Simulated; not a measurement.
Molecular dynamics on a 2×2×2 supercell (32 atoms) of AlGaN2 (ordering on zincblende), relaxed with r2SCAN. Forces come from PBEsol: a Langevin thermostat at fixed volume, 800 K, steps of 1 fs. Classical nuclei, no spin polarisation; a few dozen steps show the first response, not equilibrium. The structure comes from a prototype and may be hypothetical.

```yaml
crystal:
  lattice:
    - [6.276938429, 0.0, 0.0]
    - [0.0, 6.276938429, 0.0]
    - [0.0, 0.0, 8.8454414399]
  atoms:
    - { symbol: Al, position: [0.0, 0.0, 0.0] }
    - { symbol: "N", position: [0.0, 0.25, 0.1195463793] }
    - { symbol: Ga, position: [0.25, 0.25, 0.25] }
    - { symbol: "N", position: [0.25, 0.0, 0.3804536207] }
    - { symbol: Al, position: [0.0, 0.0, 0.5] }
    - { symbol: "N", position: [0.0, 0.25, 0.6195463793] }
    - { symbol: Ga, position: [0.25, 0.25, 0.75] }
    - { symbol: "N", position: [0.25, 0.0, 0.8804536207] }
    - { symbol: Al, position: [0.0, 0.5, 0.0] }
    - { symbol: "N", position: [0.0, 0.75, 0.1195463793] }
    - { symbol: Ga, position: [0.25, 0.75, 0.25] }
    - { symbol: "N", position: [0.25, 0.5, 0.3804536207] }
    - { symbol: Al, position: [0.0, 0.5, 0.5] }
    - { symbol: "N", position: [0.0, 0.75, 0.6195463793] }
    - { symbol: Ga, position: [0.25, 0.75, 0.75] }
    - { symbol: "N", position: [0.25, 0.5, 0.8804536207] }
    - { symbol: Al, position: [0.5, 0.0, 0.0] }
    - { symbol: "N", position: [0.5, 0.25, 0.1195463793] }
    - { symbol: Ga, position: [0.75, 0.25, 0.25] }
    - { symbol: "N", position: [0.75, 0.0, 0.3804536207] }
    - { symbol: Al, position: [0.5, 0.0, 0.5] }
    - { symbol: "N", position: [0.5, 0.25, 0.6195463793] }
    - { symbol: Ga, position: [0.75, 0.25, 0.75] }
    - { symbol: "N", position: [0.75, 0.0, 0.8804536207] }
    - { symbol: Al, position: [0.5, 0.5, 0.0] }
    - { symbol: "N", position: [0.5, 0.75, 0.1195463793] }
    - { symbol: Ga, position: [0.75, 0.75, 0.25] }
    - { symbol: "N", position: [0.75, 0.5, 0.3804536207] }
    - { symbol: Al, position: [0.5, 0.5, 0.5] }
    - { symbol: "N", position: [0.5, 0.75, 0.6195463793] }
    - { symbol: Ga, position: [0.75, 0.75, 0.75] }
    - { symbol: "N", position: [0.75, 0.5, 0.8804536207] }
kpoints:
  mp_grid: { grid: [2, 2, 2] }
hamiltonian:
  xc: pbesol
scf:
  occupations: { method: fermi_dirac, width: 0.069 }
md:
  ensemble: nvt_langevin
  temperature: 800
  timestep: 1.0
  n_steps: 40
  initial_velocities: maxwell_boltzmann
  seed: 3673
```

Run as `dft run input.yaml --threads 4 --pin off --max-ram 3686MiB --backend cpu --events-out ev --progress --plain --runs-dir out`.

Problem. It ran on 4 threads of Arm Neoverse N1 (shared host), load about 1.0 per core. About how long did it take, and how much host memory at the peak?

Solution. About 5.9 min, with a peak of 1.6 GiB.

```csv
step,t (fs),T (K),free energy F from step 0 (meV/atom),kinetic energy (meV/atom),largest force (eV/Å)
0,0,775,0.0,100.2,0.04
1,1,751,1.0,97.0,0.41
2,2,707,3.9,91.4,0.76
3,3,671,8.4,86.8,1.15
4,4,620,14.3,80.1,1.57
5,5,576,21.4,74.5,2.01
6,6,538,29.3,69.5,2.45
7,7,476,37.6,61.5,2.89
8,8,438,45.6,56.7,3.28
9,9,371,52.9,48.0,3.59
10,10,337,59.1,43.6,3.82
11,11,302,64.1,39.0,4.00
12,12,285,67.9,36.9,4.14
13,13,281,70.4,36.3,4.21
14,14,276,71.7,35.7,4.22
15,15,285,71.8,36.9,4.20
16,16,291,70.9,37.7,4.14
17,17,293,69.3,37.9,4.07
18,18,293,67.3,37.8,3.99
19,19,310,64.9,40.0,3.86
20,20,333,62.1,43.0,3.68
21,21,356,59.2,46.0,3.49
22,22,415,56.1,53.7,3.27
23,23,433,53.1,56.0,3.01
24,24,475,50.2,61.4,2.72
25,25,492,47.9,63.6,2.40
26,26,466,46.1,60.2,2.08
27,27,490,44.8,63.4,2.07
28,28,526,44.0,68.0,2.23
29,29,527,43.8,68.1,2.37
30,30,539,44.5,69.7,2.50
31,31,531,46.0,68.6,2.57
32,32,505,48.1,65.3,2.60
33,33,502,50.9,64.9,2.60
34,34,496,54.3,64.1,2.54
35,35,459,58.0,59.3,2.66
36,36,437,61.8,56.5,3.08
37,37,405,65.6,52.3,3.43
38,38,397,68.6,51.3,3.66
39,39,360,70.9,46.5,3.75
40,40,358,72.6,46.3,3.74
```

The temperature starts at 775 K, is lowest at step 14 (276 K, 14 fs) and ends at 358 K. The thermostat hasn't had time to restore it. The atoms start on their lattice sites with kinetic energy alone, so much of it first passes into potential energy. By the last step the atoms have moved 0.12 Å in the root mean square, the drift of the whole cell taken out, 0.23 Å at most.

Positions (Å) and forces (eV/Å) at step 40:
```
Al  -0.028   0.054  -0.012     0.664  -0.388  -0.457
N    0.056   1.581   1.073     0.288   0.314  -0.573
Ga   1.692   1.544   2.149    -1.029   0.274   0.859
N    1.568   0.028   3.360    -0.626  -0.235  -0.496
Al  -0.054   0.114   4.416     2.609  -0.051   1.195
N    0.046   1.660   5.556    -0.553  -0.773  -0.398
Ga   1.524   1.478   6.724     1.260  -0.094  -0.644
N    1.625  -0.100   7.804    -1.048   0.328  -0.177
Al  -0.003   3.157  -0.048    -0.351  -1.239   0.294
N    0.022   4.703   0.832    -0.238   0.840   3.571
Ga   1.562   4.643   2.230    -0.778   1.546  -0.544
N    1.716   3.145   3.290    -1.280  -1.090   1.614
Al   0.130   3.173   4.505    -0.567   0.994  -1.273
N   -0.020   4.879   5.505    -1.149  -1.531  -0.508
Ga   1.439   4.572   6.560     2.064   1.213   1.393
N    1.505   3.059   7.790     1.716   0.568  -0.292
Al   3.123   0.008   0.062    -0.378  -0.036   0.457
N    3.225   1.642   1.078     0.358  -0.669  -0.424
Ga   4.837   1.679   2.231    -0.730  -0.683   0.304
N    4.782   0.086   3.457    -2.737  -0.240  -2.540
Al   3.072   0.034   4.427     1.168  -0.610  -0.169
N    3.200   1.555   5.477    -1.470   0.370   0.053
Ga   4.657   1.556   6.630     0.847   0.170   0.757
N    4.622   0.026   7.887     1.133   0.011  -1.582
Al   3.112   3.191   0.022     0.586  -0.326  -0.660
N    3.100   4.697   1.153     1.154   0.719  -1.006
Ga   4.766   4.780   2.190     0.161  -0.033   0.256
N    4.835   3.214   3.374     0.174   0.067   0.282
Al   3.228   3.119   4.411     0.169   0.208  -0.293
N    3.094   4.690   5.406    -0.076   0.056   1.101
Ga   4.595   4.720   6.674     0.551   0.779  -0.722
N    4.774   3.165   7.727    -1.892  -0.461   0.623
```
